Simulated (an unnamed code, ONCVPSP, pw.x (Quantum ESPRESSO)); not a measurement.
## pw.x on diamond Si: one setting changed

Potential: optimised norm-conserving Vanderbilt (ONCV), ONCVPSP 4.0.1.1 (patched build), PBE; core [Ne], reference 3s2 3p2; waves: 3s: rc 1.95 bohr, ncon 3, nbas 7, qcut 3.3 1/bohr, 2 projectors, debl 3.4 Ha; 3p: rc 2.35 bohr, ncon 5, nbas 9, qcut 3.5 1/bohr, 2 projectors, debl 2.9 Ha; d scattering state at 0.1 Ha: rc 2.55 bohr, ncon 5, nbas 9, qcut 4.1 1/bohr, 2 projectors, debl 3.1 Ha; local part: polynomial inside 1.45 bohr (lpopt 5, dvloc0 1 Ha); core correction: Teter function, fcfact 2.25, rcfact 1.55.

The reference run (k-mesh 8³, cutoffs 80/320 Ry, Fermi–Dirac 0.01 Ry, mixing_beta 0.4, conv_thr 1e-9, no spin) gives -0.25 GPa at 20.463 Å³/atom, where all-electron LAPW gives -0.05 GPa. This run, with its own iteration cap, changes nbnd to 3, a wrong or extreme entry chosen on purpose.

```
&control
  calculation='scf', prefix='x', pseudo_dir='./', outdir='./tmp', tstress=.true., disk_io='none'
/
&system
  ibrav=0, nat=2, ntyp=1, ecutwfc=80, ecutrho=320, nbnd=3,
  occupations='smearing', smearing='fd', degauss=0.01
/
&electrons
  conv_thr=1e-09, mixing_beta=0.4, electron_maxstep=70
/
ATOMIC_SPECIES
Si 1.0 Si.UPF
CELL_PARAMETERS angstrom
  0.00000000 2.73520428 2.73520428
  2.73520428 0.00000000 2.73520428
  2.73520428 2.73520428 0.00000000
ATOMIC_POSITIONS crystal
Si 0.0000 0.0000 0.0000
Si 0.2500 0.2500 0.2500
K_POINTS automatic
8 8 8 0 0 0
```

```bash
pw.x < Si.scf.in > Si.scf.out
```

Task: How does the run end?

Result: It stops with "setup: too few bands". There must be at least as many bands as half the electrons, and more with smearing.

```
Error in routine setup (1):
     too few bands
```

The run took about 0.1 s on one core of a shared host (Neoverse-N1, 64 threads, 124 GiB, load 60).

Quantum ESPRESSO was version 7.5.
